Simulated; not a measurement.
Input and output of a single-point calculation on Al3BSb4, ordered on the zincblende lattice (I-42m) with 8 atoms a cell (a plane-wave code, r2SCAN). The geometry is the r2SCAN minimum.

The input:
```yaml
crystal:
  lattice:
    - [-2.9818823948, 2.9818823948, 5.918596223]
    - [2.9818823948, -2.9818823948, 5.918596223]
    - [2.9818823948, 2.9818823948, -5.918596223]
  atoms:
    - { symbol: B, position: [0.0, 0.0, 0.0] }
    - { symbol: Sb, position: [0.3382849411, 0.3382849411, 0.4454393495] }
    - { symbol: Al, position: [0.75, 0.25, 0.5] }
    - { symbol: Sb, position: [0.1071544084, 0.6617150589, 0.0] }
    - { symbol: Al, position: [0.5, 0.5, 0.0] }
    - { symbol: Sb, position: [0.8928455916, 0.8928455916, 0.5545606505] }
    - { symbol: Al, position: [0.25, 0.75, 0.5] }
    - { symbol: Sb, position: [0.6617150589, 0.1071544084, 0.0] }
kpoints:
  mp_grid: { grid: [6, 6, 6] }
  band_path:
    path:
      - [0.0, 0.0, 0.0]
      - [0.0, 0.0, 0.5]
      - [0.25, 0.25, 0.25]
      - [0.0, 0.5, 0.0]
      - [0.5, 0.5, -0.5]
      - [0.3134575945, 0.6865424055, -0.3134575945]
      - [-0.3134575945, 0.3134575945, 0.3134575945]
      - [-0.126915189, 0.126915189, 0.5]
      - [0.5, 0.5, -0.126915189]
    npoints: 1
hamiltonian:
  xc: r2scan
scf:
  occupations: { method: fixed }
  n_extra_bands: 6
output:
  forces: true
  stress: true
  eigenvalues: true
```

Command: `dft run input.yaml --threads 4 --pin off --max-ram 6451MiB --backend cpu --events-out ev --progress --plain --runs-dir out`. Wall time 15 s on 4 threads of Arm Neoverse V2 (shared host); peak host memory 1.1 GiB.

**Question.** What does the program print?

**Answer.** The log, with set-up remarks and timings taken out:
```
scf.n_extra_bands = 6 over 36 filled bands (N_el = 72.0): the run solves 42 bands
Functional definition: r2SCAN
Crystal: 8 atoms, lattice volume = 210.504 Å³
Basis set: ecut = 500 eV, 5373 PW (Γ)
Symmetry: 8 space group operations
Space group: I-42m (ITA 121)
k-points: 30 of 216 (time reversal used)
SCF converged after 7 iterations
Free energy (F): -27774.627020 eV
Fermi energy:    6.948866 eV
--- Stress (GPa, compression-positive) ---
       -0.009852       0.000000       0.000000
        0.000000      -0.009852       0.000000
        0.000000       0.000000       0.005235
  P = ⅓ Tr σ = -0.0048 GPa (-0.048 kbar)
```
Iteration counts and the last digits belong to this one run.

bands.tsv, columns around the gap (it counts bands from 0):
```tsv
# k_distance	band_31	band_32	band_33	band_34	band_35	band_36	band_37	band_38	band_39
# fermi_ev = 6.948866
# [0, 0, 0] at k_distance = 0.000000
# [0, 0, 0.5] at k_distance = 0.744980
# [0.25, 0.25, 0.25] at k_distance = 1.010380
# [0, 0.5, 0] at k_distance = 1.537160
# [0.5, 0.5, -0.5] at k_distance = 2.127020
# [0.3134575945, 0.6865424055, -0.3134575945] at k_distance = 2.520087
# [-0.3134575945, 0.3134575945, 0.3134575945] at k_distance = 3.114448
# [-0.126915189, 0.126915189, 0.5] at k_distance = 3.507516
# [0.5, 0.5, -0.126915189] at k_distance = 4.101877
# levels_relative_to = fermi_ev
0.000	-2.474	-2.474	-0.085	0.000	0.000	1.060	1.151	2.206	2.869
0.745	-1.436	-1.279	-1.050	-0.970	-0.822	0.977	1.898	2.339	3.059
1.010	-2.228	-1.411	-1.411	-1.041	-0.833	1.592	1.926	2.816	2.816
1.537	-2.268	-2.126	-2.053	-1.350	-1.143	2.361	2.855	3.112	3.139
2.127	-2.440	-1.868	-1.868	-1.377	-1.377	1.379	1.408	1.408	1.435
2.520	-2.868	-2.054	-1.976	-1.246	-0.926	1.379	2.477	2.891	3.008
3.114	-2.868	-2.054	-1.976	-1.246	-0.926	1.379	2.477	2.891	3.008
3.508	-1.611	-1.480	-1.469	-1.168	-0.949	1.332	2.268	3.020	3.289
4.102	-1.611	-1.480	-1.469	-1.168	-0.949	1.332	2.268	3.020	3.289
```
In order the rows are Γ, X, P, N, M, S, S₀, R, G.

With r2SCAN the valence top lies at Γ and the conduction bottom at X, 0.98 eV higher; the smallest vertical gap, at Γ, is 1.06 eV. The gap is the least over the mesh and the extra points. The mean stress is close to zero (0.00 GPa).

Note: simulated data, non-magnetic, for a generated structure that need not be the stable one.

Spin-orbit coupling is left out, which matters wherever the heavy atoms make up the band edges.
